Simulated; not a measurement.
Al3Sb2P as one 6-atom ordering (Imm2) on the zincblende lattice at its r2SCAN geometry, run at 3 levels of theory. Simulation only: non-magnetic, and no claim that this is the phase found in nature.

The PBE+SOC input:
```yaml
crystal:
  lattice:
    - [-2.0993490834, 6.2986734253, 2.9648905775]
    - [2.0993490834, -6.2986734253, 2.9648905775]
    - [2.0993490834, 6.2986734253, -2.9648905775]
  atoms:
    - { symbol: P, position: [0.0028993196, 0.0028993196, 0.0] }
    - { symbol: Al, position: [0.216588823, 0.716588823, 0.5] }
    - { symbol: Sb, position: [0.3332560248, -0.0020630216, 0.3353190464] }
    - { symbol: Al, position: [0.6142393949, 0.7673189502, 0.8469204447] }
    - { symbol: Sb, position: [0.6626179321, -0.0020630216, 0.6646809536] }
    - { symbol: Al, position: [0.9203985055, 0.7673189502, 0.1530795553] }
kpoints:
  mp_grid: { grid: [8, 8, 8] }
  band_path:
    path:
      - [0.0, 0.0, 0.0]
      - [0.5, -0.5, 0.5]
      - [0.2777722551, -0.2777722551, 0.7222277449]
      - [-0.2777722551, 0.2777722551, 0.2777722551]
      - [0.3053935458, 0.3053935458, -0.3053935458]
      - [0.6946064542, -0.3053935458, 0.3053935458]
      - [0.0, 0.5, 0.0]
      - [0.25, 0.25, 0.25]
      - [0.5, 0.0, 0.0]
      - [-0.130208, 0.130208, -0.130208]
    npoints: 1
hamiltonian:
  xc: pbe
scf:
  occupations: { method: fermi_dirac, width: 0.02 }
  n_extra_bands: 10
magnetization:
  noncollinear: true
  spin_orbit: true
output:
  forces: true
  stress: true
  eigenvalues: true
```

Main results, then, where recorded, the levels near the gap in eV from the Fermi energy (columns number the bands from 0), one row a point of the path (Γ, X, F₀, Σ₀, Λ₀, G₀, R, W, S, Γ–X (0.26)):
```
Crystal: 6 atoms, lattice volume = 156.820 Å³
Symmetry: 4 space group operations + 4 with time reversal
Magnetic group: BNS 44.230 (UNI 328)
```
```
Basis set: ecut = 420 eV, 3027 PW (Γ), FFT grids on a1+a2, a2+a3, a3
Bands: 54, of which v1, the nominal top of the filled ones, is band 44 counted from 1 (43 counted from 0)
k-points: 95 of 512 (time reversal used)
Free energy (F): -15343.699838 eV
Fermi energy:    6.638797 eV
--- Forces (eV/Å), atoms counted from 1 ---
  atom   1  P       0.00000      0.00000      0.03656
  atom   2  Al      0.00000      0.00000    -0.05946
  atom   3  Sb      0.00000    -0.01133    -0.01508
  atom   4  Al      0.00000      0.02899      0.02652
  atom   5  Sb      0.00000      0.01133    -0.01508
  atom   6  Al      0.00000    -0.02899      0.02652
--- Stress (GPa, compression-positive) ---
        1.173132       0.000000       0.000000
        0.000000       1.237686       0.000000
        0.000000       0.000000       1.255823
  P = ⅓ Tr σ = 1.2222 GPa (12.222 kbar)
```
```tsv
band_34	band_35	band_36	band_37	band_38	band_39	band_40	band_41	band_42	band_43	band_44	band_45	band_46	band_47	band_48	band_49
-3.069	-3.069	-1.806	-1.806	-1.083	-1.083	-0.678	-0.678	-0.405	-0.405	0.584	0.584	1.611	1.611	1.857	1.857
-2.809	-2.809	-2.609	-2.609	-2.269	-2.269	-1.376	-1.376	-0.510	-0.510	0.407	0.407	0.859	0.859	2.214	2.214
-3.184	-3.139	-3.060	-3.038	-2.751	-2.660	-2.507	-2.444	-1.756	-1.732	0.759	0.763	1.055	1.063	1.503	1.503
-3.184	-3.139	-3.060	-3.038	-2.751	-2.660	-2.507	-2.444	-1.756	-1.732	0.759	0.763	1.055	1.063	1.503	1.503
-2.545	-2.545	-1.690	-1.690	-1.555	-1.555	-1.268	-1.268	-0.894	-0.894	0.575	0.575	1.241	1.241	1.523	1.523
-2.545	-2.545	-1.690	-1.690	-1.555	-1.555	-1.268	-1.268	-0.894	-0.894	0.575	0.575	1.241	1.241	1.523	1.523
-3.753	-3.753	-2.965	-2.965	-2.600	-2.600	-1.728	-1.728	-1.449	-1.449	0.946	0.946	2.666	2.666	2.798	2.798
-3.557	-3.539	-2.952	-2.950	-2.552	-2.538	-2.072	-1.912	-1.807	-1.775	1.823	1.864	1.984	2.083	2.712	2.718
-2.524	-2.524	-2.063	-2.063	-1.602	-1.602	-1.471	-1.471	-1.104	-1.104	0.782	0.782	1.655	1.655	2.109	2.109
-3.106	-3.104	-1.739	-1.737	-1.448	-1.399	-0.991	-0.928	-0.445	-0.441	0.652	0.671	1.738	1.746	2.085	2.111
```

With PBE+SOC the valence top lies at Γ and the conduction bottom at X, 0.81 eV higher; the smallest vertical gap, at X, is 0.92 eV.

Question: In the first input these blocks are replaced (the band path and keys that only write files left aside):
```yaml
hamiltonian:
  xc: r2scan
scf:
  occupations: { method: fixed }
  n_extra_bands: 5
```
(magnetization left out)
What comes out?

Answer:
```
Basis set: ecut = 500 eV, 3995 PW (Γ), FFT grids on a1+a2, a2+a3, a3
Bands: 27, of which v1, the nominal top of the filled ones, is band 22 counted from 1 (21 counted from 0)
k-points: 95 of 512 (time reversal used)
Free energy (F): -15380.968456 eV
Fermi energy:    6.006398 eV
--- Forces (eV/Å), atoms counted from 1 ---
  atom   1  P       0.00000      0.00000      0.00096
  atom   2  Al      0.00000      0.00000    -0.00106
  atom   3  Sb      0.00000    -0.00040    -0.00081
  atom   4  Al      0.00000      0.00106      0.00086
  atom   5  Sb      0.00000      0.00040    -0.00081
  atom   6  Al      0.00000    -0.00106      0.00086
--- Stress (GPa, compression-positive) ---
       -0.051633       0.000000       0.000000
        0.000000       0.013951       0.000000
        0.000000       0.000000       0.023027
  P = ⅓ Tr σ = -0.0049 GPa (-0.049 kbar)
```
```tsv
band_17	band_18	band_19	band_20	band_21	band_22	band_23	band_24
-2.704	-1.370	-0.354	-0.334	0.000	1.449	2.625	2.675
-2.384	-2.167	-1.840	-0.940	-0.015	1.169	1.648	3.114
-2.768	-2.626	-2.273	-2.140	-1.314	1.527	1.839	2.306
-2.768	-2.626	-2.273	-2.140	-1.314	1.527	1.839	2.306
-2.118	-1.191	-1.090	-0.804	-0.485	1.393	2.072	2.455
-2.118	-1.191	-1.090	-0.804	-0.485	1.393	2.072	2.455
-3.382	-2.555	-2.197	-1.172	-1.122	1.847	3.561	3.565
-3.168	-2.535	-2.064	-1.562	-1.384	2.734	2.908	3.528
-2.072	-1.562	-1.091	-1.057	-0.695	1.645	2.503	2.931
-2.742	-1.300	-0.821	-0.498	0.000	1.471	2.669	3.020
```
The r2SCAN gap is indirect, 1.17 eV (Γ–X (0.26 of the way from Γ) to X), below the direct gap of 1.18 eV at X. Least and direct gap differ so little that the kind isn't settled. The mean stress is close to zero (0.00 GPa).

Question: In the first input these blocks are replaced (the band path and keys that only write files left aside):
```yaml
kpoints:
  mp_grid: { grid: [4, 4, 4] }
hamiltonian:
  xc: pbe0
scf:
  occupations: { method: fixed }
  n_extra_bands: 5
```
(magnetization left out)
What comes out?

Answer:
```
Basis set: ecut = 420 eV, 3027 PW (Γ), FFT grids on a1+a2, a2+a3, a3
Bands: 27, of which v1, the nominal top of the filled ones, is band 22 counted from 1 (21 counted from 0)
k-points: 18 of 64 (time reversal used)
hybrid outer 1: dexx = +2.096e-2 eV, tail = 6.32e-5 eV
hybrid outer 2: dexx = +3.319e-6 eV, tail = 1.86e-8 eV, Δε = 1.88e-3 eV, ΔF = 1.56e-3 eV/Å
Free energy (F): -15348.526533 eV
Fermi energy:    5.433877 eV
--- Forces (eV/Å), atoms counted from 1 ---
  atom   1  P       0.00000      0.00000    -0.00073
  atom   2  Al      0.00000      0.00000      0.01209
  atom   3  Sb      0.00000      0.00088      0.00752
  atom   4  Al      0.00000    -0.01051    -0.01323
  atom   5  Sb      0.00000    -0.00088      0.00752
  atom   6  Al      0.00000      0.01051    -0.01323
--- Stress (GPa, compression-positive) ---
       -0.003773       0.000000       0.000000
        0.000000      -0.403514       0.000000
        0.000000       0.000000      -0.476548
  P = ⅓ Tr σ = -0.2946 GPa (-2.946 kbar)
```
```tsv
band_17	band_18	band_19	band_20	band_21	band_22	band_23	band_24
-2.868	-1.459	-0.336	-0.319	0.000	2.405	3.549	3.655
-2.510	-2.292	-1.915	-0.994	-0.014	2.132	2.616	4.155
-2.942	-2.794	-2.386	-2.224	-1.348	2.479	2.790	3.284
-2.942	-2.794	-2.386	-2.224	-1.348	2.479	2.790	3.284
-2.233	-1.226	-1.159	-0.789	-0.512	2.345	3.022	3.397
-2.233	-1.226	-1.159	-0.789	-0.512	2.345	3.022	3.397
-3.610	-2.714	-2.304	-1.210	-1.152	2.761	4.587	4.638
-3.379	-2.687	-2.170	-1.633	-1.428	3.725	3.896	4.592
-2.193	-1.623	-1.123	-1.113	-0.736	2.597	3.503	3.955
-2.910	-1.382	-0.834	-0.484	0.001	2.450	3.608	3.994
```
The PBE0 gap is indirect, 2.13 eV (Γ–X (0.26 of the way from Γ) to X), below the direct gap of 2.15 eV at X. Least and direct gap differ so little that the kind isn't settled. The mean stress, -0.3 GPa, is small, and the program warns that its thresholds are loose for a hybrid's stress.

The hybrids run on coarser meshes, which limits their stresses and small splittings of levels.

Totals of different functionals, or with and without spin-orbit coupling, can't be compared.

Only the levels marked +SOC include spin-orbit coupling.

Time and hardware: 6 timed runs behind this (inputs of 6 atoms) needed 18 s to 2.5 min of wall time each (median 67 s), on 4 threads of Arm Neoverse V1. For example: PBE band structure, 18 s; r2SCAN single point, 24 s; r2SCAN relaxation, 59 s; PBE relaxation, 97 s; PBE0 single point, 2.5 min. Launch command: `dft run input.yaml --threads 4 --pin off --max-ram 6451MiB --backend cpu --events-out ev --progress --plain --runs-dir out`. The times give a sense of scale, and aren't a controlled comparison. The hosts were shared, so the times are rough. The program was a development build.
